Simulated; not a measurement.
ThAs in the rocksalt structure

**The experiment.** The Crystallography Open Database holds a cell as deposited of cubic ThAs (space group Fm-3m), temperature not stated (1963): a = 5.972 Å, 26.62 Å³/atom.

The computed numbers are results of PBE, scalar-relativistic (no spin polarisation) in a plane-wave PAW code at 420 eV, Γ-centred 10×10×10 mesh, 0.05 eV Gaussian smearing; PAW files: the program's generated set soft_2.

```
Th As
1.0
     0.00000    3.00505    3.00505
     3.00505    0.00000    3.00505
     3.00505    3.00505    0.00000
Th As
1 1
Direct
  0.50000 0.50000 0.50000
  0.00000 0.00000 0.00000
```

The start was a prototype's sites filled with these elements; the Crystallography Open Database holds the compound in this structure.

The geometry was relaxed with PBE and stays fixed; the gap of the first row includes a band path, the others are on their meshes. A negative pressure means that the level wants a smaller cell.

```tsv
level	k-mesh	gap (eV)	P (GPa)	f electrons (Löwdin)	rough cost (core-min)
PBE	10×10×10	metal	0.0	0.57	–
r²SCAN	10×10×10, 500 eV	metal	0.1	0.54	0.17
PBE with spin–orbit coupling	10×10×10	metal	-0.2	0.54	0.4
LDA	10×10×10	metal	-5.0	0.57	0.07
```

Question: Give the gap and the pressure for PBEsol (10×10×10).

Answer: Gap zero (metallic), pressure -3.3 GPa; cost about 4 core-seconds.

Question: Give the gap and the pressure for HSE06 (6×6×6).

Answer: Gap zero (metallic), pressure -1.4 GPa; cost of the order of 100 core-seconds.

**Reading the ladder.**

To first order a pressure P at this geometry moves the equilibrium volume by ΔV/V ≈ P/B0, with B0 = 100 GPa from PBE's equation of state: PBEsol −3.35/99.9 = −3.4 %, about 26.2 Å³/atom; LDA −5.05/99.9 = −5.1 %, about 25.8 Å³/atom; HSE06 −1.36/99.9 = −1.4 %, about 26.8 Å³/atom (from 27.14). These are estimates, not relaxations.

The database's cell has 26.62 Å³/atom; among these estimates HSE06 comes closest.

The pressures rise from LDA over PBEsol to PBE. The gradient terms favour an uneven density and so weaken the binding; PBEsol's are smaller than PBE's, and LDA has none.

**Comparison.** The computed cell (6.010 Å, 27.14 Å³/atom) differs from the database's by +1.9 % in volume, about +0.6 % in length. PBE usually overestimates volumes by a few per cent. Spin–orbit coupling, left out, also moves the volume of such heavy elements' compounds.

The cell is a metal with an odd number of electrons, and spin polarisation wasn't tried.

The hybrid's mesh is coarser. The hybrid's pressure is less tightly converged. Pressures are a third of the stress tensor's trace; costs are rough, on shared cores.
